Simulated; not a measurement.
## Relaxing BaAu2

These are results of DFT PBE, scalar-relativistic, plane waves, PAW, not measurements. Cutoff 420 eV, Γ-centred k mesh, Gaussian smearing, no spin polarisation in the final step.

BaAu2 was placed on the fluorite structure type (Fm-3m, No. 225), with Ba in place of Ca, Au in place of F, at a guessed volume.

```
CELL_PARAMETERS angstrom
0.00000 3.44168 3.44168
3.44168 0.00000 3.44168
3.44168 3.44168 0.00000
ATOMIC_POSITIONS crystal
Ba 0.00000 0.00000 0.00000
Au 0.25000 0.25000 0.25000
Au 0.75000 0.75000 0.75000
```

Steps on the 4×4×4 mesh (3 atoms). 5 of 5 steps are shown, and the free energy counts from the last. Trial steps that were taken back and renewals of the plane-wave basis can be among the rows.

| step | ΔF (meV/atom) | V (Å³/atom) | P (GPa) |
| --- | --- | --- | --- |
| 1 | 333.9 | 27.18 | 14.76 |
| 2 | 83.7 | 31.35 | 5.59 |
| 3 | 13.8 | 34.58 | 1.68 |
| 4 | 4.2 | 36.64 | -0.10 |
| 5 | 0.0 | 36.64 | 0.20 |

A final relaxation ran on a 10×10×10 mesh. The relaxed crystal, Fm-3m (No. 225):

```
Ba Au
1.0
     0.00000    3.81599    3.81599
     3.81599    0.00000    3.81599
     3.81599    3.81599    0.00000
Ba Au
1 2
Cartesian
  0.0000 0.0000 0.0000
  1.9080 1.9080 1.9080
  5.7240 5.7240 5.7240
```

```json
{
 "Volume per atom": "37.05 Å³",
 "Density": "7.94 g/cm³",
 "Energy over the elements": "-0.44 eV/atom",
 "Gap on the 10×10×10 mesh": "0 eV (a metal)"
}
```

Energies over the elements count from the elements' standard structures at the same level, with no empirical corrections.

The final run used a 10×10×10 mesh on its 3-atom cell and 0.10 eV smearing. For metals, differences of a few meV/atom aren't resolved. Spin–orbit coupling is left out.

A structure relaxed within its symmetry needn't be a true minimum.

Cost: 3 runs of about 0.69 core-minutes in all, on Intel Xeon Platinum 8488C (Sapphire Rapids) (shared hosts).